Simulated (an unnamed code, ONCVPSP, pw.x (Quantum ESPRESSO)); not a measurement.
**What a changed setting does to a pw.x run (bcc Ra)**

Potential: optimised norm-conserving Vanderbilt (ONCV), ONCVPSP 4.0.1, PBEsol; core [Xe] 4f14 5d10, reference 6s2 6p6 7s2; waves: 6s+7s: rc 2.65 bohr, ncon 4, nbas 8, qcut 5 1/bohr, 2 projectors; 6p: rc 2.90 bohr, ncon 4, nbas 9, qcut 5.2 1/bohr, 2 projectors, debl 2.6 Ha; d scattering state at 0.28 Ha: rc 2.45 bohr, ncon 4, nbas 8, qcut 3.5 1/bohr, 2 projectors, debl 3.1 Ha; local part: polynomial inside 2.05 bohr (lpopt 5, dvloc0 0 Ha); core correction: Teter function, fcfact 5, rcfact 1.3. In the d channel the program set the typed energies aside and used 0.050, 3.150 Ha.

The reference run (k-mesh 9³, cutoffs 50/200 Ry, Fermi–Dirac 0.01 Ry, mixing_beta 0.4, conv_thr 1e-9, no spin) gives -0.34 GPa at 68.232 Å³/atom, where all-electron LAPW gives -0.37 GPa. This run, with its own iteration cap, changes nbnd to 17.

```
&control
  calculation='scf', prefix='x', pseudo_dir='./', outdir='./tmp', tstress=.true., disk_io='none'
/
&system
  ibrav=0, nat=1, ntyp=1, ecutwfc=50, ecutrho=200, nbnd=17,
  occupations='smearing', smearing='fd', degauss=0.01
/
&electrons
  conv_thr=1e-09, mixing_beta=0.4, electron_maxstep=50
/
ATOMIC_SPECIES
Ra 1.0 Ra.UPF
CELL_PARAMETERS angstrom
  -2.57420247 2.57420247 2.57420247
  2.57420247 -2.57420247 2.57420247
  2.57420247 2.57420247 -2.57420247
ATOMIC_POSITIONS crystal
Ra 0.0000 0.0000 0.0000
K_POINTS automatic
9 9 9 0 0 0
```

```bash
pw.x < Ra.scf.in > Ra.scf.out
```

**Question.** How does the run end?

**Answer.** It converges in 7 iterations; the free energy moves by +0.0 meV/atom and the pressure by +0.00 GPa. The result is that of the reference run.

```
Message from routine setup:
     using ibrav=0 with symmetry is DISCOURAGED, use correct ibrav instead
     lattice parameter (alat)  =       8.4256  a.u.
     unit-cell volume          =     460.4524 (a.u.)^3
     number of electrons       =        10.00
     number of Kohn-Sham states=           17
     kinetic-energy cutoff     =      50.0000  Ry
     charge density cutoff     =     200.0000  Ry
     scf convergence threshold =      1.0E-09
     Exchange-correlation= PBESOL
     number of k points=    35  Fermi-Dirac smearing, width (Ry)=  0.0100
     iteration #  1     ecut=    50.00 Ry     beta= 0.40
     total energy              =     -54.42560210 Ry
     estimated scf accuracy    <       0.00142802 Ry
     iteration #  2     ecut=    50.00 Ry     beta= 0.40
     total energy              =     -54.42564760 Ry
     estimated scf accuracy    <       0.00029459 Ry
     iteration #  3     ecut=    50.00 Ry     beta= 0.40
     total energy              =     -54.42569589 Ry
     estimated scf accuracy    <       0.00002257 Ry
     iteration #  4     ecut=    50.00 Ry     beta= 0.40
     total energy              =     -54.42569710 Ry
     estimated scf accuracy    <       0.00000007 Ry
     iteration #  5     ecut=    50.00 Ry     beta= 0.40
     total energy              =     -54.42569714 Ry
     estimated scf accuracy    <          5.1E-09 Ry
     iteration #  6     ecut=    50.00 Ry     beta= 0.40
     total energy              =     -54.42569714 Ry
     estimated scf accuracy    <          1.1E-09 Ry
     iteration #  7     ecut=    50.00 Ry     beta= 0.40
     the Fermi energy is     6.0481 ev
!    total energy              =     -54.42569714 Ry
     estimated scf accuracy    <          2.0E-12 Ry
     smearing contrib. (-TS)   =      -0.00510325 Ry
     The total energy is F=E-TS. E is the sum of the following terms:
     one-electron contribution =     -10.69150064 Ry
     hartree contribution      =       7.43861976 Ry
     xc contribution           =     -13.76196442 Ry
     ewald contribution        =     -37.40574861 Ry
     convergence has been achieved in   7 iterations
          total   stress  (Ry/bohr**3)                   (kbar)     P=       -3.40
     Message from routine punch:
     Nothing written, as per user request (disk_io='none')
```

The run took about 11 s on one core of a shared host (Intel(R) Xeon(R) 6975P-C, 128 threads, 992 GiB, load 17).

The version of Quantum ESPRESSO was 7.5.
